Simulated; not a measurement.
# Sb2Te3: the cost of one run

Program: an electronic-structure code. Level of theory: DFT PBEsol, scalar-relativistic, plane waves, PAW. These are calculated values, not measurements.

**1. The structure to begin with**

Symmetry: R-3m, No. 166, trigonal system. Conventional cell: a = 4.264 Å, b = 4.264 Å, c = 30.458 Å, α = 90.00°, β = 90.00°, γ = 120.00°. Sb (site symmetry 3m) has 6 Te at 2.98 to 3.17 Å as nearest neighbours. Te (site symmetry 3m) has 3 Sb at 2.98 Å as nearest neighbours. Te (site symmetry -3m) is surrounded by 6 Sb at 3.17 Å.

Coordinates:

```cif
data_structure
_symmetry_space_group_name_H-M 'R-3m:H'
_symmetry_Int_Tables_number 166
_cell_length_a 4.2640
_cell_length_b 4.2640
_cell_length_c 30.4580
_cell_angle_alpha 90.000
_cell_angle_beta 90.000
_cell_angle_gamma 120.000
_cell_volume 479.59
loop_
_atom_site_label
_atom_site_type_symbol
_atom_site_symmetry_multiplicity
_atom_site_Wyckoff_symbol
_atom_site_fract_x
_atom_site_fract_y
_atom_site_fract_z
_atom_site_occupancy
Sb1 Sb 6 c 0.33333 0.66667 0.06547 1
Te1 Te 6 c 0.66667 0.33333 0.12053 1
Te2 Te 3 a 0.00000 0.00000 0.00000 1
```

The structure comes from the Crystallography Open Database.

(A quick probe on a coarse mesh, which set the mesh and smearing, is not shown.)

**3. The listed cell as it stands**

input.yaml

```yaml
crystal:
  lattice:
    - [2.132, 1.2309107739, 10.1526666667]
    - [-2.132, 1.2309107739, 10.1526666667]
    - [0.0, -2.4618215478, 10.1526666667]
  atoms:
    - { symbol: Sb, position: [0.3988, 0.3988, 0.3988] }
    - { symbol: Sb, position: [0.6012, 0.6012, 0.6012] }
    - { symbol: Te, position: [0.7872, 0.7872, 0.7872] }
    - { symbol: Te, position: [0.2128, 0.2128, 0.2128] }
    - { symbol: Te, position: [0.0, 0.0, 0.0] }
basis:
  ecutwfc: 420
kpoints:
  mp_grid: { grid: [12, 12, 12] }
hamiltonian:
  xc: pbesol
scf:
  occupations: { method: gaussian, width: 0.1 }
output:
  forces: true
  stress: true
  eigenvalues: true
  populations: true
```

Started as:

```
$ dft run input.yaml --threads 2 --pin off --max-ram 6144MiB --backend cpu --events-out ev --progress --plain --runs-dir out
```

**Question.** How long does this run take on 2 threads of Intel Xeon 6975P-C (Granite Rapids), shared host, and how much memory does it need?

About 25 s, with a peak of 1.1 GiB.
